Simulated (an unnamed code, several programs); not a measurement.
An ordered 4-atom cell of BiB₂P on the zincblende lattice (P-4m2), relaxed with r2SCAN in the unnamed code (plane waves, PAW): space group P-4m2 (No. 115), tetragonal; a = 3.501 Å, c = 5.085 Å in the conventional setting, 15.58 Å³ an atom. Around P lie 4 B at 2.04 Å; around B lie 2 P at 2.04 Å and 2 Bi at 2.31 Å; around Bi lie 4 B at 2.31 Å and 4 Bi at 3.50 Å. The cell was then scaled with its shape and fractional coordinates held, which makes it stiffer than a relaxed compression. Computed, not measured; no magnetism was allowed, and whether the structure is a known phase isn't checked.

| V (Å³/atom) | E (meV/atom) |
| --- | --- |
| 14.645 | 23.21 |
| 15.113 | 5.50 |
| 15.580 | 0.00 |
| 16.515 | 18.82 |

Q: Pass a cubic E = c₀ + c₁u + c₂u² + c₃u³, with u = V − 15.463 Å³, through these points.

A: c₀ = 0.33, c₁ = -5.692, c₂ = 24.999, c₃ = -2.7376 (meV and Å³).

Q: Where is the minimum, and what bulk modulus follows?

A: dE/du = 0 at u = +0.116, so V₀ = 15.58 Å³. B = V₀ d²E/dV² = 15.58 × (2c₂ + 6c₃u) = 15.58 × 48.092 = 749 meV/Å³, and 1 meV/Å³ is 0.16022 GPa: 120 GPa. A third-order Birch-Murnaghan fit to all five points gives 15.58 Å³ and 119 GPa.

Q: Predict the energy and the pressure at the withheld volume, 16.048 Å³.

A: With u = +0.585: E ≈ 5.01 meV and P = −dE/dV ≈ -3.32 GPa. The run gives 4.95 meV and, from its stress, -3.30 GPa.

Cost: 5 of the runs behind this (r2SCAN single point; inputs of 4 atoms) took 4 to 4.8 s of wall time each (median 4.2 s), on 2 threads of Intel Xeon Platinum 8375C (Ice Lake). Launch command: `dft run input.yaml --threads 2 --pin off --max-ram 2764MiB --backend cpu --events-out ev --progress --plain --runs-dir out`. The hosts were shared with other jobs. The unnamed code was a development build.
